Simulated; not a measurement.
Level of theory: DFT PBE, scalar-relativistic, plane waves, PAW. Settings: cutoff 420 eV, Γ-centred meshes spaced at most about 0.3 Å⁻¹, and about 0.25 Å⁻¹ or finer for metals (2π included), Gaussian smearing. No spin polarisation.

Temperature and zero-point effects are left out.

Two forms of Cd2Se3 were relaxed alike.

A.

Space group P-3m1 (No. 164). a = 4.003 Å, b = 4.003 Å, c = 8.750 Å, α = 90.00°, β = 90.00°, γ = 120.00°
```csv
atom,site,symmetry,x,y,z
Cd,2d,3m.,0.6667,0.3333,0.8027
Se,2d,3m.,0.6667,0.3333,0.3681
Se,1a,-3m.,0.0000,0.0000,0.0000
```

B.

Space group P-6m2 (No. 187). a = 4.407 Å, b = 4.407 Å, c = 9.169 Å, α = 90.00°, β = 90.00°, γ = 120.00°
```
atom  site  symmetry       x       y       z
  Cd    1a      -6m2  0.0000  0.0000  0.0000
  Cd    1d      -6m2  0.3333  0.6667  0.5000
  Se    2i       3m.  0.6667  0.3333  0.1404
  Se    1b      -6m2  0.0000  0.0000  0.5000
```

Problem. Which would you expect to be lower, and how large is the difference?

Solution. They are level within the accuracy (under 1 meV/atom apart). A has space group P-3m1 (No. 164), 24.3 Å³/atom and no gap on its mesh; B has space group P-6m2 (No. 187), 30.8 Å³/atom and no gap. Counting Se atoms around Cd (those within 1.25 times the shortest such distance or 1.15 times the sum of covalent radii, 1.27 where that leaves under three; a slash parts the counts of unlike sites), A has Cd 6 and B has Cd 3/6. B holds Se–Se pairs (shortest 2.57 Å); in A the shortest Se–Se distance is 3.27 Å. In A, Cd has 6 Se at 2.75–2.88 Å; Se on a site of symmetry 3m is surrounded by 3 Cd at 2.75 Å; around Se on a site of symmetry -3m lie 6 Cd at 2.88 Å. In B, around Cd on its first site lie 6 Se at 2.85 Å; around Cd on its second site lie 3 Se at 2.54 Å; Se on a site of symmetry 3m is surrounded by 1 Se at 2.57 Å and 3 Cd at 2.85 Å; 1 more site not described. Both come from invented guesses. The lowest form computed isn't among them: it has space group R-3m (No. 166), 26.0 Å³/atom and lies 176 meV/atom below the best shown.

For metals, differences of a few meV/atom aren't resolved. Weakly bound directions are ill-defined at this level, which has no dispersion term (P-3m1, P-6m2), and this can change margins and order among such cells. Cells relaxed within their symmetry can be saddle points. Some structure types and database cells were kept out of the candidates from the start, so a known form may be missing.
